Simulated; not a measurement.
**ThCr2Si2-type LaIr2Si2**

Method: PBE with spin–orbit coupling; two-component spinors; PAW, 420 eV, 10×10×10 k-mesh, Gaussian smearing of 0.05 eV. The datasets are the program's generated set soft_2.

```xyz
5
Lattice="-2.0706 2.0706 5.1767 2.0706 -2.0706 5.1767 2.0706 2.0706 -5.1767" Properties=species:S:1:pos:R:3 pbc="T T T"
La    0.0000    0.0000    0.0000
Ir    0.0000    2.0706    2.5884
Ir    2.0706    0.0000    2.5884
Si    0.0000    0.0000    3.8604
Si    0.0000    0.0000    6.4931
```

The start was a prototype's sites filled with these elements; the Crystallography Open Database holds the compound in this structure.

The run above is the reference. The same cell was run again with other input settings; several of them aren't fit for production, so the rows show the settings' effect and aren't properties of the material.

```tsv
keys changed	outcome	ΔE (meV/atom)	P (GPa)	gap on the mesh (eV)	cell moment (μB)	largest force component (eV/Å)	SCF iterations	rough core-seconds	new warnings
none (reference)	converged	0.0	0.0	metal	0.00 (no moment typed)	0.001	–	–	–
scf.occupations.method: "gaussian" → "fermi_dirac"; scf.occupations.width: 0.05 → 0.001; kpoints.mp_grid.grid: [10, 10, 10] → [3, 3, 3]	converged	37.4	0.3	metal	0.00 (no moment typed)	0.055	10	7	–
basis.ecutwfc: 420 → "700 eV"; accuracy: "high"; basis.ecutrho_ratio: 4 → 6	converged	-1.5	0.0	metal	0.00 (no moment typed)	0.002	13	210	–
scf.lower_state_search: "standard"; kpoints.mp_grid.shift: [0.5, 0.5, 0.5]; scf.convergence.dr2_threshold: 1e-05	converged	-1.1	0.0	metal	0.00 (no moment typed)	0.018	9	80	force scf threshold loose; stress scf threshold loose
basis.ecutwfc: 420 → "58.8 Ry"	converged	-1.5	0.0	metal	0.00 (no moment typed)	0.002	10	200	–
accuracy: "medium"	converged	0.0	0.0	metal	0.00 (no moment typed)	0.001	10	90	–
scf.mixing.algorithm: "broyden"; scf.mixing.beta: 0.5	converged	0.0	0.0	metal	0.00 (no moment typed)	0.001	11	140	–
```

These changes also left energy (to 0.1 meV/atom), pressure, gap, moment and forces as in the reference: scf.mixing.preconditioner: "none".

ΔE is the energy with the smearing extrapolated to zero. It is left out where the change alters the Hamiltonian or the spin treatment. The varied runs start from atomic densities (corrected by the program's trained start where that serves), with the default search for lower states unless a row changes it.

Task: What happens with these changes: kpoints.mp_grid.grid: [10, 10, 10] → [8, 8, 8]; basis.ecutwfc: 420 → "800 eV"?

Result: outcome converged, ΔE (meV/atom) -1.1, P (GPa) 0.0, gap on the mesh (eV) metal, cell moment (μB) 0.00 (no moment typed), largest force component (eV/Å) 0.005, SCF iterations 9, rough core-seconds 170.

Changing scf.mixing.preconditioner only steers the path to self-consistency, so the energy stays within 0.5 meV/atom.

1 further run (cut off, refused for memory, with changed atoms or starts, or in doubt) is left out.

Hardware for the timed runs behind this: 4 threads of Intel Xeon Platinum 8488C (Sapphire Rapids). The hosts were shared, and the program was a development build.
